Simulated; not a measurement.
Steps from a short run of molecular dynamics on a 2×2×1 supercell (16 atoms) of AlGaAs2 (ordering on rocksalt), relaxed with r2SCAN; forces from r2SCAN, 2×2×4 mesh, Fermi-Dirac smearing of 0.069 eV, a Langevin thermostat at fixed volume, set at 800 K. Computed, non-magnetic; the trajectory is short and the cell small, so nothing here is a converged average. The structure comes from a prototype and may be hypothetical.

Cell vectors in Å:
```
7.4935 0.0000 0.0000
0.0000 7.4935 0.0000
0.0000 0.0000 5.3000
```

Problem. At 8 fs the positions in Å are
```
Al  -0.055  -0.078   0.032
As  -0.001  -0.010   2.668
Ga   1.884   1.871   2.625
As   1.862   1.892   0.003
Al   0.003   3.788   0.004
As   0.028   3.747   2.633
Ga   1.890   5.611   2.612
As   1.865   5.632   0.045
Al   3.732   0.024  -0.003
As   3.741  -0.025   2.662
Ga   5.623   1.952   2.660
As   5.603   1.865   0.008
Al   3.800   3.759  -0.030
As   3.736   3.758   2.619
Ga   5.610   5.612   2.646
As   5.648   5.575   0.001
```
What are the forces, and how far does the free energy (smearing included) lie above that of step 0, with the atoms on their sites?

Solution. 2.9 meV an atom; forces in eV/Å:
```
Al   0.145   0.280  -0.076
As  -0.015   0.043   0.030
Ga  -0.029  -0.085   0.038
As  -0.048   0.031  -0.084
Al   0.095  -0.209  -0.044
As   0.055   0.063   0.090
Ga  -0.059   0.060   0.104
As   0.182   0.118  -0.178
Al  -0.015  -0.010   0.007
As  -0.031   0.030   0.007
Ga   0.036  -0.201   0.031
As   0.054  -0.172   0.011
Al  -0.230  -0.076   0.018
As   0.001   0.019   0.088
Ga   0.031   0.065   0.017
As  -0.173   0.044  -0.058
```

Problem. At 20 fs the positions in Å are
```
Al  -0.109  -0.197   0.071
As   0.009  -0.039   2.676
Ga   1.890   1.879   2.569
As   1.859   1.911   0.014
Al   0.022   3.819  -0.013
As   0.070   3.736   2.607
Ga   1.917   5.610   2.564
As   1.858   5.650   0.112
Al   3.733   0.105  -0.008
As   3.720  -0.055   2.678
Ga   5.630   2.063   2.666
As   5.587   1.862   0.040
Al   3.868   3.801  -0.049
As   3.719   3.762   2.574
Ga   5.568   5.599   2.616
As   5.690   5.532   0.000
```
What are the forces, and how far does the free energy (smearing included) lie above that of step 0, with the atoms on their sites?

Solution. 18.5 meV an atom; forces in eV/Å:
```
Al   0.389   0.806  -0.199
As  -0.080   0.116   0.158
Ga  -0.073  -0.241   0.155
As  -0.049   0.107  -0.285
Al   0.281  -0.431  -0.076
As   0.103   0.129   0.239
Ga  -0.151   0.132   0.418
As   0.436   0.153  -0.654
Al  -0.179  -0.139  -0.007
As  -0.095   0.134   0.058
Ga   0.086  -0.499   0.111
As   0.254  -0.244  -0.082
Al  -0.560  -0.242  -0.035
As  -0.006   0.040   0.296
Ga   0.172   0.172   0.083
As  -0.526   0.006  -0.179
```

Problem. At 24 fs the positions in Å are
```
Al  -0.117  -0.238   0.079
As   0.014  -0.044   2.676
Ga   1.893   1.880   2.550
As   1.862   1.911   0.015
Al   0.032   3.817  -0.019
As   0.078   3.732   2.607
Ga   1.924   5.612   2.555
As   1.854   5.651   0.135
Al   3.734   0.134  -0.003
As   3.721  -0.063   2.691
Ga   5.640   2.094   2.677
As   5.579   1.860   0.045
Al   3.882   3.811  -0.048
As   3.718   3.765   2.564
Ga   5.551   5.594   2.597
As   5.703   5.522  -0.002
```
What are the forces, and how far does the free energy (smearing included) lie above that of step 0, with the atoms on their sites?

Solution. 25.8 meV an atom; forces in eV/Å:
```
Al   0.475   1.015  -0.228
As  -0.095   0.144   0.197
Ga  -0.089  -0.273   0.201
As  -0.069   0.133  -0.343
Al   0.305  -0.460  -0.068
As   0.123   0.160   0.266
Ga  -0.163   0.159   0.551
As   0.518   0.126  -0.842
Al  -0.235  -0.223  -0.014
As  -0.110   0.159   0.063
Ga   0.061  -0.584   0.115
As   0.349  -0.220  -0.081
Al  -0.630  -0.277  -0.069
As  -0.012   0.021   0.360
Ga   0.234   0.211   0.115
As  -0.664  -0.090  -0.222
```

Time and hardware: the r2SCAN dynamics run behind this (16 atoms in its input) took 5 min (wall time) on 4 threads of Arm Neoverse V2, with a peak memory of 1.9 GiB. Launch command: `dft run input.yaml --threads 4 --pin off --max-ram 3686MiB --backend cpu --events-out ev --progress --plain --runs-dir out`. The host was shared with other jobs. The program was a development build.
